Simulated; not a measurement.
# Charge transition levels of O started at a second open point in rutile TiO2

Supercell of 73 atoms (a = 9.183 Å, b = 9.183 Å, c = 8.817 Å, α = 90.00°, β = 90.00°, γ = 90.00°), the single k point (¼, ¼, ¼) without its symmetry partners, the program with PAW and plane waves, without spin–orbit coupling. Each charge state was relaxed with PBEsol; other functionals are single points on PBEsol atoms; where several starts ran, each row takes the lowest. The valence top and gap of the host come from its small cell on a dense mesh, with the band extrema sought between the mesh points, lined up by the mean potential. Energies hold the monopole and alignment terms (assumed dielectric constant 100) and put the Fermi level at the host's valence top.

PBEsol (host gap 1.87 eV):

```
charge  energy less that of q = +1 (eV)  moment (μB)  nearest atoms to the placed atom or the middle of the vacant sites (Å)
   +1*                            0.000          1.0                        O 1.37, Ti 2.07, Ti 2.12, O 2.31, O 2.40, O 2.53
     0                           -0.031  0 (no spin)                        O 1.43, Ti 1.97, Ti 2.01, O 2.36, O 2.39, O 2.60
    −1                            1.634          1.0                       O 1.93, Ti 1.94, Ti 2.03, Ti 2.14, O 2.20, O 2.36
    −2                            2.040  0 (no spin)                      Ti 2.08, Ti 2.09, Ti 2.09, Ti 2.09, O 2.25, O 2.25
```

Task: Where do the PBEsol transition levels lie? A level (q/q′) is [E(q′) − E(q)]/(q − q′).

Result: Among the charges computed, from the valence top: (+1/0) at -0.03 eV (with a starred state), below the gap; (0/−2) at 1.04 eV. The state −1 is never the lowest among those computed.

HSE06 (host gap 3.40 eV):

```
charge  energy less that of q = 0 (eV)  moment (μB)  nearest atoms to the placed atom or the middle of the vacant sites (Å)
     0                           0.000  0 (no spin)                        O 1.43, Ti 1.97, Ti 2.01, O 2.36, O 2.39, O 2.60
    −2                           4.343  0 (no spin)                      Ti 2.08, Ti 2.09, Ti 2.09, Ti 2.09, O 2.25, O 2.25
```

Task: Where do the HSE06 transition levels lie? A level (q/q′) is [E(q′) − E(q)]/(q − q′).

Result: Among the charges computed, from the valence top: (0/−2) at 2.17 eV, across charges that are missing here (it is a level only if those are never the lowest).

* the charge sits partly or wholly in a band of the host, so this cell can't place a level with this state, and a match or miss with it says little.

A level within a few tenths of an eV of an edge may be shallow, or near the edge only because that functional's gap is too small. A cell of this size at one k point can't place a shallow carrier.

Semilocal functionals tend to spread a hole or an electron that a hybrid traps, and a hybrid on PBEsol atoms lacks the distortion that traps it.

Each state relaxed from few starts and may have missed a lower structure; the structure can change with the charge, also beyond the atoms listed.

The alignment term reaches 0.46 eV here, and the levels are uncertain by a good part of that.

By PBEsol the host's top filled band at this k point lies 0.16 eV below the valence top and its lowest empty band 0.14 eV above the conduction edge. A charge in those bands shifts the levels by as much, and the point-charge term doesn't apply to it.

A level outside the gap means that one of its two charge states isn't stable for a Fermi level in the gap, in this cell.

In the neutral state the added oxygen pairs with another oxygen at 1.43 Å, a distance typical of peroxide. In the −2 state the shortest O–O distance is 2.25 Å, too long for a bond, and the nearest listed neighbours are titanium. The two added electrons have in effect filled the antibonding O–O σ* orbital, turning the peroxide into two oxide ions.

The −1 state lies between these limits. Its O–O distance of 1.93 Å suggests a weak, half-broken bond with one σ* electron. Completing the cleavage and gaining electrostatic attraction to titanium probably repays the repulsion of the second electron, which explains the negative-U order in PBEsol. HSE06 doesn't test that order, as −1 is missing there.

Both functionals put (0/−2) somewhat above midgap, and its higher energy in HSE06 probably reflects in large part a lowered O 2p valence top. Among the computed charges, the defect is thus a deep double acceptor that would compensate donors in n-type material. Without formation energies, its abundance remains open.

Wall times: PBEsol single point (5 runs, 2 to 72 atoms), 1.5 to 23 s each on 7 to 8 threads, plus one NVIDIA GB300 GPU for 2 of the runs; PBEsol relaxation (4 runs, 73 atoms), 7.5 to 26 s each on one NVIDIA GB200 GPU, with 8 threads; HSE06 single point (7 runs, 2 to 73 atoms), 3.9 s to 15 min each on 7 to 8 threads, plus one NVIDIA GB200 or GB300 GPU for 4 of the runs. They ran on 7 to 8 threads of Arm Neoverse V2 (where recorded), plus one NVIDIA GB200 or GB300 GPU for 10 of the runs. The times give a sense of scale, and aren't a controlled comparison. Some machines were shared, so the times are rough. The program was a development build.
